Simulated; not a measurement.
# B (Pmmn): a series of runs

Runs on B. Level: LDA. Tasks: relaxation of cell and atoms.

Program: an electronic-structure code. These are calculated values, not measurements. Logs are shortened: lines on timing, memory, paths and dates and some standing lists are left out, and cuts for length are marked.

### 1 The structure

It takes space group Pmmn (No. 59, orthorhombic). The conventional cell has a = 1.625 Å, b = 2.866 Å, c = 3.914 Å, α = 90.00°, β = 90.00°, γ = 90.00°. B (site symmetry mm2) is surrounded by 6 B at 1.62 to 1.86 Å.

The cell was built by a generator and needn't be a form met in nature.

### 2 Relaxation of cell and atoms, LDA

Input file input.yaml:

```yaml
crystal:
  lattice:
    - [1.62456, 0.0, 0.0]
    - [0.0, 2.86615, 0.0]
    - [0.0, 0.0, 3.9144]
  atoms:
    - { symbol: B, position: [0.0, 0.5, 0.60926] }
    - { symbol: B, position: [0.5, 0.0, 0.39074] }
hamiltonian:
  xc: lda
  pseudopotentials: { kind: paw }
kpoints:
  mp_grid: { grid: [16, 9, 7] }
scf:
  occupations: { method: fermi_dirac, width: 0.05 }
output:
  forces: true
  stress: true
  eigenvalues: true
relax:
  f_tol: 0.01
  max_steps: 40
  cell: { stress_tol: 0.05 }
```

Potentials or basis: built-in PAW.

Command:

```bash
$ dft run input.yaml --threads 2 --pin off --max-ram 5632MiB --backend cpu --events-out ev --progress --plain --runs-dir out
```

What it wrote:

```text
Warning: RAYON_NUM_THREADS=2 ignored (pool sized by the plan → 2); use --threads N
Engine: dft, aarch64-unknown-linux-gnu
Pseudopotentials: kind: paw
Pseudopotential: B, paw, valence charge 3, recommended cutoff 420 eV (normal), B.paw
Functional definition: SPW92
  exchange = slater_x
  correlation = pw_c
Crystal: 2 atoms, lattice volume = 18.226 Å³
Basis set: ecut = 420 eV, 361 PW (Γ)
Bands: 7, of which v1, the nominal top of the filled ones, is band 3 counted from 1 (2 counted from 0)
Symmetry: 8 space group operations
Space group: Pmmn (ITA 59), of the structure as read, at distance tolerance 2.6e-5 Å
k-points: 180 of 1008
Non-local potential: B, projectors of the file, l = 0: 2, l = 1: 2, l = 2: 1
PAW form: soft (Blöchl's): semilocal exchange-correlation on the pseudo side does not see the compensation charge
PAW frozen core: B, regenerated for the run's functional, and the local potential with it (the file was generated under x = pbe(κ = 0.804, μ = 0.2195149727645171), c = pbe(β = 0.06672455060314922))
PAW one-centre angular grid: B, 110 points (default); XC on 64 Gauss nodes
Initial density: superposition of atomic densities (neutral atoms: chi_scale 0, normalization atom), corrected by the library's trained network
Initial wavefunctions: pseudopotential atomic-orbital guess
Functional: x = slater, c = lda
SCF iter   1: F=—  HF=-298.520943 eV  |F-HF|=—  |Δ(HF+E_count)|=         —  Δρ=1.22e-2  dr2=5.34e-2  ethr=1.77e-3  ⟨swp⟩=4.8  Hψ=9043  notcnv=0
preconditioner: auto → none  [metal: Δε(μ)=0.057 eV  Ē_g=14.461 eV  σ=0.050 eV  W_gap=0.27  n_scr=4 (ndim 8)  ℏωp=21.3 eV  f_vac=0.000  D(μ)=0.43/eV (n_scr^D=2)  sad-step TF]
SCF iter   2: F=—  HF=-298.509572 eV  |F-HF|=—  |Δ(HF+E_count)|=   1.14e-2  Δρ=7.40e-3  dr2=2.38e-2  ethr=8.90e-4  ⟨swp⟩=1.0  Hψ=2701  notcnv=0
SCF iter   3: F=—  HF=-298.500350 eV  |F-HF|=—  |Δ(HF+E_count)|=   9.22e-3  Δρ=9.18e-4  dr2=1.14e-4  ethr=3.96e-4  ⟨swp⟩=2.6  Hψ=2257  notcnv=0  defer=2
SCF iter   4: F=—  HF=-298.500349 eV  |F-HF|=—  |Δ(HF+E_count)|=   3.31e-7  Δρ=8.91e-5  dr2=1.06e-6  ethr=1.90e-6  ⟨swp⟩=1.6  Hψ=1653  notcnv=0  defer=34
SCF iter   5: F=—  HF=-298.500349 eV  |F-HF|=—  |Δ(HF+E_count)|=   4.94e-7  Δρ=5.41e-6  dr2=2.68e-9  ethr=1.77e-8  ⟨swp⟩=1.9  Hψ=1547  notcnv=0  defer=37
SCF iter   6: F=-298.500349 eV  HF=-298.500349 eV  |F-HF|=1.84e-11  |Δ(HF+E_count)|=  9.54e-10  Δρ=4.12e-7  dr2=2.95e-11  ethr=4.47e-11  ⟨swp⟩=2.6  Hψ=4569  notcnv=0
the search or the solves at the SCF's close seem to have found levels that the self-consistency loop had missed (the run counts 1). By its estimate they hold under 1e-12 electrons; where the run keeps them, the occupations were computed again with them
SCF 1 converged in 6 iterations: F = -298.500349 eV  dr2 = 2.95e-11
relax step   1: F+E_penalty+E_count = -298.50034887 eV  Δ(F+E_penalty+E_count) = +0.000e0 eV  max|allowed force component| = 2.234e-1 eV/Å  Δτ_max = 0.0000 Å  P = -6.148 GPa  Ω = 18.226 Å³  (6 SCF iters, dr2 threshold 1.00e-7 eV, accepted)
Crystal: 2 atoms, lattice volume = 17.180 Å³
Basis set: ecut = 420 eV, 345 PW (Γ)
Initial density: handed on by an earlier stage of this run
Initial wavefunctions: those handed on with the density
iter 1 solved again at ethr=1.64e-4 eV; its pass at ethr=3.10e-3 eV (dr2=9.85e-3 eV) is discarded
SCF iter   1: F=—  HF=-298.528492 eV  |F-HF|=—  |Δ(HF+E_count)|=         —  Δρ=5.85e-3  dr2=1.03e-2  ethr=1.64e-4  ⟨swp⟩=1.0  Hψ=12455  notcnv=0
preconditioner: auto → none  [metal: Δε(μ)=0.094 eV  Ē_g=14.820 eV  σ=0.050 eV  W_gap=0.42  n_scr=4 (ndim 8)  ℏωp=21.9 eV  f_vac=0.000  D(μ)=0.28/eV (n_scr^D=2)]
SCF iter   2: F=—  HF=-298.524974 eV  |F-HF|=—  |Δ(HF+E_count)|=   3.52e-3  Δρ=2.51e-3  dr2=1.23e-3  ethr=1.64e-4  ⟨swp⟩=2.8  Hψ=2197  notcnv=0
SCF iter   3: F=—  HF=-298.524606 eV  |F-HF|=—  |Δ(HF+E_count)|=   3.68e-4  Δρ=4.52e-4  dr2=1.96e-5  ethr=2.05e-5  ⟨swp⟩=1.9  Hψ=1627  notcnv=0
SCF iter   4: F=—  HF=-298.524605 eV  |F-HF|=—  |Δ(HF+E_count)|=   8.12e-7  Δρ=6.89e-5  dr2=3.27e-7  ethr=3.26e-7  ⟨swp⟩=1.2  Hψ=1375  notcnv=0
iter 5 did not close the SCF: its close was put off for the readings that it lacked (scf_convergence_deferred on its scf_iter line)
SCF iter   5: F=-298.524605 eV  HF=-298.524605 eV  |F-HF|=4.29e-11  |Δ(HF+E_count)|=   2.32e-8  Δρ=2.73e-6  dr2=5.77e-10  ethr=5.45e-9  ⟨swp⟩=1.6  Hψ=1439  notcnv=0
SCF iter   6: F=-298.524605 eV  HF=-298.524605 eV  |F-HF|=1.18e-11  |Δ(HF+E_count)|=  2.64e-10  Δρ=2.79e-7  dr2=1.90e-11  ethr=9.62e-12  ⟨swp⟩=1.2  Hψ=3836  notcnv=0
the search or the solves at the SCF's close seem to have found levels that the self-consistency loop had missed (the run counts 1). By its estimate they hold under 1e-12 electrons; where the run keeps them, the occupations were computed again with them
SCF 2 converged in 6 iterations: F = -298.524605 eV  dr2 = 1.90e-11
relax step   2: F+E_penalty+E_count = -298.52460517 eV  Δ(F+E_penalty+E_count) = -2.426e-2 eV  max|allowed force component| = 2.009e-1 eV/Å  Δτ_max = 0.0188 Å  P = -3.453 GPa  Ω = 17.180 Å³  energy of the carried Pulay correction = +1.994e-3 eV  (6 SCF iters, dr2 threshold 2.00e-7 eV, accepted)
Crystal: 2 atoms, lattice volume = 16.142 Å³
[... 72 lines left out ...]
relax step   7: F+E_penalty+E_count = -298.53408987 eV  Δ(F+E_penalty+E_count) = +1.866e-3 eV  max|allowed force component| = 5.813e-4 eV/Å  Δτ_max = 0.0000 Å  P = -0.161 GPa  Ω = 16.430 Å³  stress off target by 2.59e-1 GPa  SCF on the basis re-selected at this cell (its energy is not comparable with the rows above)  (8 SCF iters)
[... 15 lines left out ...]
relax step   8: F+E_penalty+E_count = -298.53424988 eV  Δ(F+E_penalty+E_count) = -1.600e-4 eV  max|allowed force component| = 4.014e-4 eV/Å  Δτ_max = 0.0013 Å  P = -0.001 GPa  Ω = 16.373 Å³  energy of the carried Pulay correction = +1.157e-4 eV  (6 SCF iters, dr2 threshold 1.67e-7 eV, accepted)
iter 1 solved again at ethr=1.18e-7 eV; its pass at ethr=3.10e-3 eV (dr2=7.10e-6 eV) is discarded
SCF iter   1: F=—  HF=-298.534141 eV  |F-HF|=—  |Δ(HF+E_count)|=         —  Δρ=1.22e-5  dr2=2.52e-9  ethr=1.18e-7  ⟨swp⟩=3.2  Hψ=12827  notcnv=0
eigensolver tolerance schedule: the retry pair's looser diagonalisation over-reported the residual by 2817.53 of it (diagonalisation noise at 0.12 of the residual, at the tolerance the schedule requests for it); recorded, not acted on — ethr = c·dr2/N_el stays at c = 1.0e-1
preconditioner: auto → none  [metal: Δε(μ)=0.071 eV  Ē_g=15.149 eV  σ=0.050 eV  W_gap=0.34  n_scr=4 (ndim 8)  ℏωp=22.5 eV  f_vac=0.000  D(μ)=0.33/eV (n_scr^D=2)]
SCF iter   2: F=—  HF=-298.534140 eV  |F-HF|=—  |Δ(HF+E_count)|=   1.66e-7  Δρ=6.20e-6  dr2=6.46e-10  ethr=4.20e-11  ⟨swp⟩=2.1  Hψ=1656  notcnv=0
iter 3 did not close the SCF: its close was put off for the readings that it lacked (scf_convergence_deferred on its scf_iter line)
SCF iter   3: F=-298.534140 eV  HF=-298.534140 eV  |F-HF|=3.87e-12  |Δ(HF+E_count)|=   2.15e-9  Δρ=1.48e-7  dr2=5.34e-12  ethr=1.08e-11  ⟨swp⟩=2.0  Hψ=1774  notcnv=0
iter 4 did not close the SCF: its close was put off for the readings that it lacked (scf_convergence_deferred on its scf_iter line)
SCF iter   4: F=-298.534140 eV  HF=-298.534140 eV  |F-HF|=0.00e0  |Δ(HF+E_count)|=  2.05e-12  Δρ=3.86e-8  dr2=8.87e-14  ethr=1.00e-12  ⟨swp⟩=1.0  Hψ=1260  notcnv=0
iter 5 did not close the SCF: its close was put off for the readings that it lacked (scf_convergence_deferred on its scf_iter line)
SCF iter   5: F=-298.534140 eV  HF=-298.534140 eV  |F-HF|=0.00e0  |Δ(HF+E_count)|=    0.00e0  Δρ=8.20e-9  dr2=8.70e-15  ethr=1.00e-12  ⟨swp⟩=1.0  Hψ=1260  notcnv=0
iter 6 did not close the SCF: its close was put off for the readings that it lacked (scf_convergence_deferred on its scf_iter line)
SCF iter   6: F=-298.534140 eV  HF=-298.534140 eV  |F-HF|=0.00e0  |Δ(HF+E_count)|=  1.14e-13  Δρ=8.13e-10  dr2=1.05e-16  ethr=1.00e-12  ⟨swp⟩=1.0  Hψ=1260  notcnv=0
SCF iter   7: F=-298.534140 eV  HF=-298.534140 eV  |F-HF|=0.00e0  |Δ(HF+E_count)|=    0.00e0  Δρ=2.84e-10  dr2=2.23e-17  ethr=1.00e-12  ⟨swp⟩=2.0  Hψ=3378  notcnv=0
SCF 9 converged in 7 iterations: F = -298.534140 eV  dr2 = 2.23e-17
relax step   9: F+E_penalty+E_count = -298.53414044 eV  Δ(F+E_penalty+E_count) = +1.094e-4 eV  max|allowed force component| = 3.071e-4 eV/Å  Δτ_max = 0.0000 Å  P = -0.007 GPa  Ω = 16.373 Å³  stress off target by 2.06e-2 GPa  SCF on the basis re-selected at this cell (its energy is not comparable with the rows above)  (7 SCF iters)
basis re-selected at this cell: Δ(F+E_penalty+E_count) = +1.094e-4 eV, ΔP = -0.006 GPa vs the last step (what re-selecting the basis moved, of the pressure what is left beyond the Pulay correction that the steps carried, after the strain that the cell walked since its last selection, with what the two solves' SCF thresholds leave and, on support functions, any second-order correction that the steps lacked; it is no measure of the basis error at this ecutwfc). The dense FFT grid was sized anew with the basis: this SCF ran on 12×20×24 points, the steps before it on 12×20×25, so part of this shift can come from that change (see relax.cell in the input reference). This SCF's stress stands 2.06e-2 GPa from its target on what of the cell is left free (relax.cell.stress_tol is 5.00e-2 GPa) and its largest allowed force component is 3.07e-4 eV/Å (relax.f_tol is 1.00e-2 eV/Å): within both
SCF converged after 7 iterations
Free energy (F): -298.534140 eV
Harris-Foulkes:  -298.534140 eV  (|F-HF|=0.00e0)
Internal energy: -298.531545 eV  (E = F + TS)
E sigma→0 (E₀):  -298.532843 eV
Entropy (-TS):   -0.002596 eV (-1.298 meV/atom)
Fermi energy:    7.950108 eV
--- Per-component energies (eV) ---
  E_band       = 3.271887
  E_kinetic    = 100.199511
  E_local      = -92.826085  (includes V_loc(G=0)·N_el)
  E_nonlocal   = 24.202686
  E_hartree    = 27.198904
  E_xc         = -64.125984
  E_vxc        = -76.300113  (∫ρ·V_xc dr)
  E_paw        = -145.322708  (= ΣΔE_a)
  E_vpaw       = -6.401911  (= ΣTr[D̂ρ^β])
  E_aug_tail   = -0.000008  (compensation charges beyond the density's cutoff)
  E_ewald      = -147.949529
  E_core_change = 0.091669  (= ΣΔE_core)
  E_smearing   = -0.002596  (= −TS)
  E_closure    = 0.000000  (closes the sum)
  Σ components = -298.534140   (vs F -298.534140, Δ=0.00e0)
--- Forces (eV/Å), atoms counted from 1 ---
  atom   1  B      0.00000000     0.00000000    -0.00030712
  atom   2  B     -0.00000000     0.00000000     0.00030712
  max |Σ_I F_I| component: 0.00e0 eV/Å
--- Stress (GPa, compression-positive) ---
       -0.002646       0.000000       0.000000
        0.000000       0.001273       0.000000
        0.000000       0.000000      -0.020636
  P = ⅓ Tr σ = -0.0073 GPa (-0.073 kbar)
--- Band table (eV; the first three rows and the last of 180) ---
  k-point 0: bands = ["-8.4221", "2.3829", "2.6815", "5.3836", "11.2170", "17.0908", "20.9096"]
  k-point 1: bands = ["-8.3428", "1.5869", "2.4177", "6.7230", "11.2896", "16.6728", "20.4071"]
  k-point 2: bands = ["-8.1500", "0.1707", "2.4980", "8.7329", "11.4617", "15.8801", "19.9125"]
  k-point 179: bands = ["1.5694", "1.5694", "11.6788", "11.6788", "15.3439", "15.3439", "16.3942"]
--- Relaxed structure (7 steps of the walk, 7 accepted, 2 SCFs on fresh bases) ---
  F+E_penalty+E_count = -298.53414044 eV   max|allowed force component| = 3.071e-4 eV/Å   (the final SCF, on the basis selected at the relaxed cell)
  cell:  # Å, volume = 16.3727 Å³
    - [1.6173618687363216, 0.0, 0.0]
    - [0.0, 2.823280349962946, 0.0]
    - [0.0, 0.0, 3.5855683841155255]
  atoms:
    - { symbol: B, position: [0.0, 0.49999999999999994, 0.6135199756127518] }
    - { symbol: B, position: [0.49999999999999994, 0.0, 0.3864800243872482] }
```

It took 7 s on 2 threads of Arm Neoverse V2, shared host; peak memory 0.29 GiB.

Results:

```
Free energy                            : -298.5341 eV
Relaxed volume                         : 8.19 Å³/atom
Relaxed cell                           : a = 1.617 Å, b = 2.823 Å, c = 3.586 Å, α = 90.00°, β = 90.00°, γ = 90.00°
Space group after relaxing (to 0.05 Å) : Pmmn (No. 59)
Energy gained by relaxing              : 16.9 meV/atom
Ionic steps                            : 9
Pressure after relaxing                : 0.0 GPa
Band gap on the k mesh                 : none (metal or under the smearing width)
```

Step by step:
```csv
step,energy change (eV),largest force (eV/Å),volume (Å³)
1,0.0000,0.2234,18.23
2,-0.0243,0.2009,17.18
3,-0.0343,0.0750,16.14
4,-0.0350,0.0173,16.47
5,-0.0355,0.0063,16.47
6,-0.0356,0.0026,16.43
7,-0.0337,0.0006,16.43
8,-0.0339,0.0004,16.37
9,-0.0338,0.0003,16.37
```

Final structure:
```cif
data_structure
_symmetry_space_group_name_H-M 'P 1'
_symmetry_Int_Tables_number 1
_cell_length_a 1.6174
_cell_length_b 2.8233
_cell_length_c 3.5856
_cell_angle_alpha 90.000
_cell_angle_beta 90.000
_cell_angle_gamma 90.000
_cell_volume 16.37
loop_
_atom_site_label
_atom_site_type_symbol
_atom_site_fract_x
_atom_site_fract_y
_atom_site_fract_z
_atom_site_occupancy
B1 B 0.00000 0.50000 0.61352 1
B2 B 0.50000 0.00000 0.38648 1
```

Caveat: the plane-wave basis is chosen anew once the cell has moved, so the energies of steps on either side of that aren't comparable; the pressure holds a Pulay correction of +0.3 GPa for the finite cutoff; the PAW data sets come from PBE, with cores solved anew for the run's functional, which leaves a small shift of forces and pressure.

### 3 Relaxation of cell and atoms, LDA, target pressure 2 GPa, at which the enthalpy is minimised

input.yaml, as its differences from that of step 2:

```diff
@@ -22,2 +22,2 @@
   max_steps: 40
-  cell: { stress_tol: 0.05 }
+  cell: { stress_tol: 0.05, p_target: 2.0 }
```

Potentials or basis: built-in PAW.

Command:

```bash
$ dft run input.yaml --threads 2 --pin off --max-ram 5632MiB --backend cpu --events-out ev --progress --plain --runs-dir out
```

It took 8.3 s on 2 threads of Arm Neoverse V2, shared host; peak memory 0.29 GiB.

Results (log left out):

| Item | Value |
| --- | --- |
| Free energy | -298.5314 eV |
| Relaxed volume | 7.96 Å³/atom |
| Relaxed cell | a = 1.614 Å, b = 2.812 Å, c = 3.506 Å, α = 90.00°, β = 90.00°, γ = 90.00° |
| Space group after relaxing (to 0.05 Å) | Pmmn (No. 59) |
| Energy change on relaxing (the enthalpy is what falls) | -15.5 meV/atom |
| Ionic steps | 11 |
| Pressure after relaxing | 2.0 GPa |
| Band gap on the k mesh | none (metal or under the smearing width) |

Step by step:
| step | energy change (eV) | largest force (eV/Å) | volume (Å³) |
| --- | --- | --- | --- |
| 1 | 0.0000 | 0.2234 | 18.23 |
| 2 | -0.0250 | 0.1981 | 17.11 |
| 3 | -0.0338 | 0.0858 | 16.07 |
| 4 | -0.0327 | 0.0256 | 15.88 |
| 5 | -0.0335 | 0.0042 | 15.94 |
| 6 | -0.0338 | 0.0005 | 15.97 |
| 7 | -0.0338 | 0.0001 | 15.97 |
| 8 | -0.0317 | 0.0021 | 15.97 |
| 9 | -0.0311 | 0.0011 | 15.91 |
| 10 | -0.0312 | 0.0001 | 15.91 |
| 11 | -0.0311 | 0.0001 | 15.91 |

Final structure:
```xyz
2
Lattice="1.6140 0.0000 0.0000 0.0000 2.8122 0.0000 0.0000 0.0000 3.5061" Properties=species:S:1:pos:R:3 pbc="T T T"
B     0.0000    1.4061    2.1615
B     0.8070    0.0000    1.3446
```

Levels at points of the mesh, in eV from the Fermi level:
| k point | band 1 | band 2 | band 3 | band 4 | band 5 | band 6 |
| --- | --- | --- | --- | --- | --- | --- |
| (0.00, 0.00, 0.00) | -16.48 | -5.58 | -5.09 | -2.67 | 3.32 | 9.28 |
| (-0.50, 0.00, 0.00) | -7.35 | -7.35 | 6.83 | 6.83 | 7.34 | 7.34 |

Caveat: the plane-wave basis is chosen anew once the cell has moved, so the energies of steps on either side of that aren't comparable; the pressure holds a Pulay correction of +0.4 GPa for the finite cutoff; the PAW data sets come from PBE, with cores solved anew for the run's functional, which leaves a small shift of forces and pressure.

### 4 Relaxation of cell and atoms, LDA, target pressure 5 GPa, at which the enthalpy is minimised

input.yaml, as its differences from that of step 3:

```diff
@@ -22,2 +22,2 @@
   max_steps: 40
-  cell: { stress_tol: 0.05, p_target: 2.0 }
+  cell: { stress_tol: 0.05, p_target: 5.0 }
```

Command:

```bash
$ dft run input.yaml --threads 2 --pin off --max-ram 5632MiB --backend cpu --events-out ev --progress --plain --runs-dir out
```

It took 8.2 s on 2 threads of Arm Neoverse V2, shared host; peak memory 0.29 GiB.

The run converged. Its results:

```yaml
Free_energy: -298.5202 eV
Relaxed_volume: 7.69 Å³/atom
Relaxed_cell: a = 1.609 Å, b = 2.796 Å, c = 3.420 Å, α = 90.00°, β = 90.00°, γ = 90.00°
Space_group_after_relaxing_to_0.05_Å: Pmmn (No. 59)
Energy_change_on_relaxing_the_enthalpy_is_what_falls: -9.9 meV/atom
Ionic_steps: 11
Pressure_after_relaxing: 5.0 GPa
Band_gap_on_the_k_mesh: none (metal or under the smearing width)
```

Forces in eV/Å, atoms in the order of the input:
```
B    0.000  0.000  0.002
B    0.000  0.000 -0.002
```

Step by step:
```csv
step,energy change (eV),largest force (eV/Å),volume (Å³)
1,0.0000,0.2234,18.23
2,-0.0253,0.1878,17.01
3,-0.0313,0.0803,15.92
4,-0.0098,0.0159,15.08
5,-0.0224,0.1195,15.43
6,-0.0229,0.0059,15.41
7,-0.0234,0.0010,15.43
8,-0.0234,0.0002,15.43
9,-0.0211,0.0023,15.43
10,-0.0199,0.0024,15.39
11,-0.0198,0.0024,15.39
```

Final structure:
```
B
1.0
     1.60909    0.00000    0.00000
     0.00000    2.79613    0.00000
     0.00000    0.00000    3.42037
B
2
Direct
  0.00000 0.50000 0.62022
  0.50000 0.00000 0.37978
```

Levels at points of the mesh, in eV from the Fermi level:
```tsv
k point	band 1	band 2	band 3	band 4	band 5	band 6	band 7
(0.00, 0.00, 0.00)	-16.64	-5.58	-4.88	-2.82	3.41	9.43	14.22
(-0.50, 0.00, 0.00)	-7.43	-7.43	6.92	6.92	7.42	7.42	11.40
```

Caveat: the volume moved by over 15 %; the plane-wave basis is chosen anew once the cell has moved, so the energies of steps on either side of that aren't comparable; the pressure holds a Pulay correction of +0.4 GPa for the finite cutoff; the PAW data sets come from PBE, with cores solved anew for the run's functional, which leaves a small shift of forces and pressure.

### 5 The runs side by side

```tsv
cell	target pressure (GPa)	gap on the mesh (eV)	pressure (GPa)
relaxed	-	none	0.0
relaxed to 2 GPa	2	none	2.0
relaxed to 5 GPa	5	none	5.0
```

Alike in all rows: task relaxation of cell and atoms; level LDA; potentials or basis built-in PAW; no spin polarisation; k mesh 16 × 9 × 7; cutoff (eV) 420; smearing fermi-dirac 0.05 eV.

Caveats: the plane-wave basis is chosen anew once the cell has moved, so the energies of steps on either side of that aren't comparable; the PAW data sets come from PBE, with cores solved anew for the run's functional, which leaves a small shift of forces and pressure; the volume moved by over 15 % (some runs).

Absolute energies hang on the potentials; compare differences alone.
